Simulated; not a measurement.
**Bi4SeSO4 (oxychalcogenide sites, C2/m): the band gap by level of theory**

All numbers come from a plane-wave code. All values are calculated for a non-magnetic cell, which may be hypothetical.

The cell is a 10-atom cell of Bi4SeSO4 built on the oxychalcogenide structure (relaxed group C2/m); cell and atoms were relaxed with r2SCAN+rVV10. The symmetry is C2/m (No. 12, monoclinic); conventional cell a = 12.649 Å, b = 3.852 Å, c = 7.703 Å, β = 107.4°, 17.91 Å³ an atom. Bi is surrounded by 4 O at 2.30–2.32 Å and 2 S at 3.20 Å and 2 Se at 3.25 Å; Bi is surrounded by 4 O at 2.30 Å and 2 Se at 3.25 Å and 2 S at 3.25 Å; S is surrounded by 8 Bi at 3.20–3.25 Å; O is surrounded by 4 Bi at 2.30–2.31 Å; O is surrounded by 4 Bi at 2.30–2.32 Å; Se is surrounded by 8 Bi at 3.25 Å.

```
CELL_PARAMETERS angstrom
6.32471 -1.92608 0.00690
6.32471 1.92608 0.00690
-2.31116 0.00000 7.34782
ATOMIC_POSITIONS crystal
Bi 0.35639 0.35639 0.17394
Bi 0.64653 0.64653 0.32232
S 0.00000 0.00000 0.00000
O 0.75123 0.75123 0.12455
O 0.25121 0.25121 0.37483
Bi 0.35347 0.35347 0.67768
Bi 0.64361 0.64361 0.82606
Se 0.00000 0.00000 0.50000
O 0.74879 0.74879 0.62517
O 0.24877 0.24877 0.87545
```

Band edges at fixed r2SCAN+rVV10 geometry:
```csv
level,k mesh,gap (eV),kind,edges,least direct gap (eV)
PBE,8×8×4,0.69,indirect,Y₂ → Γ,0.72
PBE+SOC,8×8×4,0.45,indirect,Y₂ → Γ,0.48
r2SCAN,8×8×4,1.07,indirect,Y₂ → Γ,1.10
HSE06,4×4×2,1.36,indirect,Y₂ → Γ,1.40
PBE0,4×4×2,2.02,indirect,Y₂ → Γ,2.05
```
PBE, PBE+SOC: smearing of 0.02 eV; the others have fixed occupations.
Wave cutoffs: 420 eV, 500 eV (r2SCAN).

With HSE06 the valence top lies at Y₂ and the conduction bottom at Γ, 1.36 eV higher; the smallest vertical gap, at Γ, is 1.40 eV. Spin-orbit coupling changes the PBE gap by -0.24 eV, to 0.45 eV.

r2SCAN covers 57 % of the step from PBE to HSE06. Spin-orbit coupling changes the least gap by -0.24 eV, while at M₂ the distance between the top filled and the lowest empty level goes from 2.97 to 2.29 eV: it reshapes the band edges, and can invert them, so it can't be left out. Direct and least gap lie within 0.04 eV at some levels, so the kind of gap isn't settled.

Only the levels marked +SOC include spin-orbit coupling.

The meshes of the hybrids are coarse, so their gaps aren't converged to the digits shown.

Time and hardware: 7 timed runs behind this (inputs of 10 atoms) took 15 s to 2.8 min of wall time each (median 45 s), on 2 threads of AMD EPYC 7R13 (Zen 3), plus one NVIDIA H100 GPU for 3 of the runs. For example: PBE band structure, 27 s on 2 threads; r2SCAN single point, 44 s on 2 threads; PBE0 single point, 45 s on one NVIDIA H100 GPU, with 2 threads; HSE06 single point, 51 s on one NVIDIA H100 GPU, with 2 threads; r2SCAN+rVV10 relaxation, 2.8 min on 2 threads. Launch command of the longest: `dft run input.yaml --threads 2 --pin off --max-ram 18432MiB --backend cpu --events-out ev --progress --plain --runs-dir out`. The times give a sense of scale, and aren't a controlled comparison. The hosts were shared with other jobs. The program was a development build.
